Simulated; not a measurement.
Theory: DFT PBE, scalar-relativistic, plane waves, PAW. All cells share a 420 eV cutoff and Γ-centred k meshes spaced about 0.3 Å⁻¹ or finer (0.25 for metals, 2π included). No spin polarisation.

Temperature and zero-point effects are left out.

Two forms of Bi₂Te₅ were relaxed alike.

A.

```cif
data_structure
_symmetry_space_group_name_H-M 'R-3m:H'
_symmetry_Int_Tables_number 166
_cell_length_a 4.6551
_cell_length_b 4.6551
_cell_length_c 38.3536
_cell_angle_alpha 90.000
_cell_angle_beta 90.000
_cell_angle_gamma 120.000
_cell_volume 719.76
loop_
_atom_site_label
_atom_site_type_symbol
_atom_site_symmetry_multiplicity
_atom_site_Wyckoff_symbol
_atom_site_fract_x
_atom_site_fract_y
_atom_site_fract_z
_atom_site_occupancy
Bi1 Bi 6 c 0.66667 0.33333 0.76092 1
Te1 Te 3 a 0.00000 0.00000 0.00000 1
Te2 Te 6 c 0.00000 0.00000 0.71171 1
Te3 Te 6 c 0.33333 0.66667 0.80297 1
```

B.

```cif
data_structure
_symmetry_space_group_name_H-M 'R-3m:H'
_symmetry_Int_Tables_number 166
_cell_length_a 4.6689
_cell_length_b 4.6689
_cell_length_c 37.9827
_cell_angle_alpha 90.000
_cell_angle_beta 90.000
_cell_angle_gamma 120.000
_cell_volume 717.03
loop_
_atom_site_label
_atom_site_type_symbol
_atom_site_symmetry_multiplicity
_atom_site_Wyckoff_symbol
_atom_site_fract_x
_atom_site_fract_y
_atom_site_fract_z
_atom_site_occupancy
Bi1 Bi 6 c 0.33333 0.66667 0.95034 1
Te1 Te 6 c 0.66667 0.33333 0.90668 1
Te2 Te 3 a 0.00000 0.00000 0.00000 1
Te3 Te 6 c 0.33333 0.66667 0.81433 1
```

Problem. Which placement of the atoms is lower in energy, and by how much?

Solution. They are level within the accuracy (2 meV/atom apart, with B the lower in these runs). The two share one framework of sites and differ in which element sits where. A has space group R-3m (No. 166), 34.3 Å³/atom and no gap on its mesh; B has space group R-3m (No. 166), 34.1 Å³/atom and no gap. Counting Te atoms around Bi (those within 1.25 times the shortest such distance or 1.15 times the sum of covalent radii), A and B both have Bi 6. In A, Bi has 6 Te at 3.13–3.28 Å; around Te on a site of symmetry -3m lie 6 Te at 3.19 Å; Te on a site of symmetry 3m is surrounded by 3 Te at 3.19 Å and 3 Bi at 3.28 Å; 1 more site not described. In B, Bi has 6 Te at 3.16–3.29 Å; Te on a site of symmetry 3m has 3 Bi at 3.16 Å and 3 Te at 3.39 Å; around Te on a site of symmetry -3m lie 6 Bi at 3.29 Å; 1 more site not described. Both come from trial cells of a structure search.

For metals, differences of a few meV/atom aren't resolved. Weakly bound directions are ill-defined at this level, which has no dispersion term (R-3m at 34.3 Å³/atom), and this can change margins and order among such cells. Spin–orbit coupling, which can matter for Bi and Te, is left out. Cells relaxed within their symmetry can be saddle points.

Time and hardware: of two of the runs behind this (PBE cell relaxation; inputs of 7 atoms), the shorter needed 2 min of wall time and the longer 14 min, on 1 to 4 threads of AMD EPYC 7R43 (Zen 3). Launch command of the longer: `dft run input.yaml --threads 1 --pin off --max-ram 2560MiB --backend cpu --events-out ev --progress --plain --runs-dir out`. The hosts were shared, so the times are rough. The program was a development build.
